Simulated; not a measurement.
# Ionic part of the dielectric constant of LiCa2CuAs2, mode by mode

The calculation used an electronic-structure code, DFT PBE, scalar-relativistic, plane waves, PAW. Plane waves to 420 eV; Γ-centred k mesh 12×12×6; fixed occupations. No spin polarisation. Phonons by linear response, acoustic sum rule imposed.

It takes space group P-6m2 (No. 187, hexagonal). The conventional cell has a = 4.271 Å, b = 4.271 Å, c = 7.782 Å, α = 90.00°, β = 90.00°, γ = 120.00°. Li (site symmetry -6m2) has 3 As at 2.47 Å as nearest neighbours. Ca (site symmetry 3m) is surrounded by 3 Li at 3.14 Å and 6 As at 3.14 Å and 3 Cu at 3.14 Å. Cu (site symmetry -6m2) has 3 As at 2.47 Å as nearest neighbours. Around As (site symmetry -6m2) lie 3 Li at 2.47 Å. Around As (site symmetry -6m2) lie 3 Cu at 2.47 Å.

The cell was built by swapping an element in a database structure (itself possibly hypothetical) and relaxing; it need not be the stable form of this composition. The run warned that the force constants aren't converged on this k mesh, so the frequencies and all that is formed from them are rough.

The primitive cell has V = 122.93 Å³ and ε∞,zz = 11.601. Each polar mode adds Δε = (4.92064×10⁷/V)·S/ν² along z, with S its oscillator strength in e²/amu, ν in cm⁻¹ and V in Å³.

Q: From these modes, find each Δε and ε0,zz.
```csv
ν (cm⁻¹),S_zz (e²/amu)
80.1,0.2351
115.3,0.1304
136.0,0.4004
```

A:
```tsv
ν (cm⁻¹)	Δε
80.1	14.67
115.3	3.92
136.0	8.67
```

The sum is 27.257, so ε0,zz = 38.86; the run's tensor has 38.86.

Q: Where do the longitudinal modes lie for a wave vector along z?

A: At 94, 121, 203 cm⁻¹. The Lyddane–Sachs–Teller product Π(ν_LO/ν_TO)² = 3.35 matches ε0/ε∞ = 3.35.

Cost: 1 run of about 57 core-minutes, on Arm Neoverse V1 (shared hosts).